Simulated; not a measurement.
LaBi: pressure against volume scale

Periodic Kohn-Sham DFT of a crystal at fixed atoms, scaled to volume_scale times the given cell; pressure positive in compression, energy less spherical unpolarised free atoms, largest_vzz the field gradient of largest size among the nuclei. The results are calculated, by an electronic-structure code.

The cell before it is scaled or strained (space group F-43m, No. 216):
```
cell vectors (Å)
   0.0000     3.7037     3.7037
   3.7037     0.0000     3.7037
   3.7037     3.7037     0.0000
atoms (fractions of the cell vectors)
La  0.00000  0.00000  0.00000
Bi  0.25000  0.25000  0.25000
```

Settings of every row: method frozen-core PAW; functional PBE; relativity scalar; k mesh 10x10x10; filling fermi-dirac; smearing width 0.05 eV; wave cutoff 420 eV; paw set soft_2.

Atom start moment: 0 on all atoms.

Limits: no spin-orbit coupling on heavy atoms; the cell comes from a prototype or a list of computed structures and needn't be the stable phase.

| row | volume scale | V (Å³/atom) | pressure (GPa) |
| --- | --- | --- | --- |
| 1 | 0.96 | 48.773 | 1.308 |
| 2 | 0.98 | 49.789 | 0.622 |
| 3 | 1 | 50.804 | 0.003 |
| 4 | 1.02 | 51.821 | ? |
| 5 | 1.04 | 52.837 | -1.06 |

Question: what pressure should row 4 give?

Worked fit of pressure. Take u = (V_r/V)^(2/3) − 1 with V_r = 50.297 Å³ an atom, which is twice the finite (Eulerian) strain; such expansions in the strain, on which the Birch-Murnaghan equation of state is built, carry the rest volume and the bulk modulus. The shown rows have u = 0.02072, 0.00679, -0.00666, -0.03231. Least squares give pressure = 0.3042 + 46.013 × u + 117.34 × u² GPa; a straight line predicts inner rows, each left out in turn, worse (root mean square 0.052 against 9.8e-05 GPa). All shown rows lie on it to the printed digit. The pressure vanishes at u = -0.0067, or V = 50.81 Å³ an atom, and there the bulk modulus at fixed shape and fractions is B = −V dP/dV = (2/3)(1 + u) dP/du = 29.4 GPa. The withheld row has u = -0.0197, so the fit gives 0.3042 + 46.013 × (-0.0197) + 117.34 × (-0.0197)² = -0.557 GPa.

The calculation gave -0.555 GPa. The fit lies 0.002 GPa (0.084 % of the column's range) below it; its largest miss of a shown row is 0.000 GPa.

Timing: 5 timed runs behind this (inputs of 2 atoms) took 5.6 to 19 s of wall time each (median 6.1 s), on one thread (processor not recorded). The program was a development build.
